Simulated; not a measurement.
**ZnBr2: a single-point run**

Aim: a sound single-point run of ZnBr2. The structure is shown as the input types it. The cell is built on a prototype (3R-MoS2 type) and needn't be the phase found in nature.

Program: an electronic-structure code. Level of theory: density functional or hybrid calculation with the settings of its input, plane waves (as first typed). These are calculated values, not measurements.

5 further runs of the same task are left out: 4 that didn't finish, 1 set aside as unsound or not needed.

### 1 Starting point

It takes space group R3m (No. 160, trigonal). Conventional cell: a = 3.628 Å, b = 3.628 Å, c = 19.642 Å, α = 90.00°, β = 90.00°, γ = 120.00°. Around Zn (site symmetry 3m) lie 6 Br at 2.66 Å. Around Br (site symmetry 3m) lie 3 Zn at 2.66 Å.

As a file:

```cif
data_structure
_symmetry_space_group_name_H-M 'R3m:H'
_symmetry_Int_Tables_number 160
_cell_length_a 3.6281
_cell_length_b 3.6281
_cell_length_c 19.6423
_cell_angle_alpha 90.000
_cell_angle_beta 90.000
_cell_angle_gamma 120.000
_cell_volume 223.91
loop_
_atom_site_label
_atom_site_type_symbol
_atom_site_symmetry_multiplicity
_atom_site_Wyckoff_symbol
_atom_site_fract_x
_atom_site_fract_y
_atom_site_fract_z
_atom_site_occupancy
Zn1 Zn 3 a 0.00000 0.00000 0.00000 1
Br1 Br 3 a 0.33333 0.66667 0.08310 1
Br2 Br 3 a 0.00000 0.00000 0.25023 1
```

### 2 Running it

File input.yaml:

```yaml
crystal:
  lattice:
    - [1.8140475658, 1.0473408504, 6.5474462509]
    - [-1.8140475658, 1.0473408504, 6.5474462509]
    - [0.0, -2.0946817008, 6.5474462509]
  atoms:
    - { symbol: Zn, position: [2.7675e-06, 2.7675e-06, 2.7675e-06] }
    - { symbol: Br, position: [0.4164380181, 0.4164380181, 0.4164380181] }
    - { symbol: Br, position: [0.2502258811, 0.2502258811, 0.2502258811] }
kpoints:
  mp_grid: { grid: [6, 6, 6] }
hamiltonian:
  xc: pbe
scf:
  occupations: { method: fixed }
  n_extra_bands: 4
  max_iter: 51
output:
  forces: true
  stress: true
  eigenvalues: true
basis:
  ecutrho_ratio: 2
```

Started as:

```
dft run input.yaml --threads 4 --pin off --max-ram 3686MiB --backend cpu --events-out ev --progress --plain --runs-dir out
```

What happens when this is run?

This run ends as converged, with warnings (cutoff below recommended). Its log warns: «basis.ecutrho_ratio = 2 (ecutrho = 840 eV) is below the records' recommended 1680 eV»

The suspect setting: basis.ecutrho_ratio is 2. The density cutoff must be at least four times the energy cutoff of the waves.

Run again and compare: delete basis.ecutrho_ratio (the default then holds).

Of two timed runs behind this (inputs of 3 atoms), the shorter needed 6.9 s of wall time and the longer 8 s, on 4 threads (processor not recorded). Of these: PBE single point, 8 s. The program was a development build.
